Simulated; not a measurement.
The calculation used DFT PBE, scalar-relativistic, plane waves, PAW, and for the lanthanide a 4f-in-core norm-conserving potential. All cells share a 630 eV cutoff and Γ-centred k meshes spaced about 0.3 Å⁻¹ or finer (0.25 for metals, 2π included). No spin polarisation.

All energies are static (0 K, no zero-point motion).

Two relaxed structures of DyI3:

A. Space group P-62m (No. 189), hexagonal, a = 8.027 Å, c = 3.987 Å. Around Dy lie 6 I at 3.05 Å and 2 Dy at 3.99 Å; around I lie 2 Dy at 3.05 Å.

B. Space group Immm (No. 71), orthorhombic, a = 4.364 Å, b = 6.049 Å, c = 14.796 Å. Dy has 6 I at 3.02–3.04 Å; around I on a site of symmetry mm2 lie 2 Dy at 3.04 Å; I on a site of symmetry mmm has 2 Dy at 3.02 Å.

Question: Which form is favoured at zero pressure, and by what margin per atom?

Answer: They are level within the accuracy (2 meV/atom apart, with A the lower in these runs). A has space group P-62m (No. 189), 55.6 Å³/atom and a gap of 2.23 eV on its mesh; B has space group Immm (No. 71), 48.8 Å³/atom and a gap of 2.34 eV. Both come from trial cells of a structure search.

No dispersion correction is applied, so the spacing and binding between layers, chains or molecules are poorly described (P-62m, Immm), and this can change margins and order among such cells. These runs have no spin–orbit coupling, which can matter for I. Kohn–Sham gaps at this level usually fall short of measured ones. The missing spin–orbit coupling can work the other way here. Cells relaxed within their symmetry can be saddle points.

The lanthanide is trivalent by construction, without f bands, f moments or other valences.

Wall-clock times, where recorded: PBE cell relaxation (2 runs, 4 atoms), 2.7 to 4.9 min each on one thread; PBE phonon run, 22 min on 3 threads. They ran on Arm Neoverse V2. Launch command of the longest: `dft run input.yaml --threads 3 --pin off --max-ram 8448MiB --backend cpu --events-out ev --progress --plain --runs-dir out`. The times give a sense of scale, and aren't a controlled comparison. The hosts were shared with other jobs. The program was a development build.
